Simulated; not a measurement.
## Which arrangement of a defect in bixbyite In2O3 is lowest?

Calculated with an electronic-structure code (density functional theory, PAW, plane waves); no spin–orbit coupling unless a column names it. Supercell In31O47, charge 0, a = 10.161 Å, b = 10.161 Å, c = 10.161 Å, α = 90.00°, β = 90.00°, γ = 90.00°, the single k point (¼, ¼, ¼) without its symmetry partners. All starts hold the same atoms, so total energies compare directly. Each was relaxed with PBEsol in a fixed cell; other functionals are single points on PBEsol atoms.

Starts (places in fractions of the cell):
- start 1: an In vacancy and an O vacancy, 2.23 Å apart on the ideal sites at (0.534, 0.500, 0.250; 0.655, 0.382, 0.110)
- start 2: an In vacancy and an O vacancy, 6.72 Å apart on the ideal sites at (0.534, 0.500, 0.250; 0.882, 0.110, 0.845)
- start 3: an In vacancy and an O vacancy, 2.21 Å apart on the ideal sites at (0.534, 0.500, 0.250; 0.610, 0.345, 0.382)
- start 4: an In vacancy and an O vacancy, 2.14 Å apart on the ideal sites at (0.534, 0.500, 0.250; 0.382, 0.390, 0.155)

Question: Which start is likely to end lowest, and by about how much?

Answer: PBEsol: start 4, by 0.24 eV over the next; HSE06: start 3, by 0.03 eV over the next of those run.

```
  start  PBEsol energy above the lowest (eV)  HSE06 energy above the lowest (eV)  moment (μB; PBEsol, HSE06)    nearest atoms at the end (Å)
start 1                                 0.30                                0.03                    1.0; 1.0  O 2.20, O 2.21, O 2.33, O 2.38
start 2                                 1.42                                   –                      1.0; –  O 2.19, O 2.22, O 2.43, O 2.44
start 3                                 0.24                                0.00                    1.0; 1.0  O 2.23, O 2.23, O 2.35, O 2.37
start 4                                 0.00                                   –                      1.0; –  O 2.21, O 2.33, O 2.40, O 2.41
```

The functionals didn't all run on the same starts, so their winners can't be compared. The two lowest structures lie within 0.03 eV by HSE06, inside the errors of such a cell. In start 2, start 4 a level is partly filled, and a lower state may exist.

Nearest atoms count from the first placed atom, else from the first vacant site. Each end is a point of small forces, not tested as a minimum, and a lower structure may exist that no start reached.

Wall time of the runs with 78 atoms in the input: PBEsol relaxation (4 runs), 7 to 9.5 s each; HSE06 single point (2 runs), 51 to 59 s each. They ran on one NVIDIA GB200 GPU, with 8 threads of Arm Neoverse V2. Launch command: `dft run in.yaml --threads 8 --pin off --max-ram 118750MiB --runs-dir r --events-out ev --progress --plain --backend cuda --devices 0, --max-vram 170GiB`. This isn't a like-for-like benchmark. The hosts were shared with other jobs. The program was a development build.
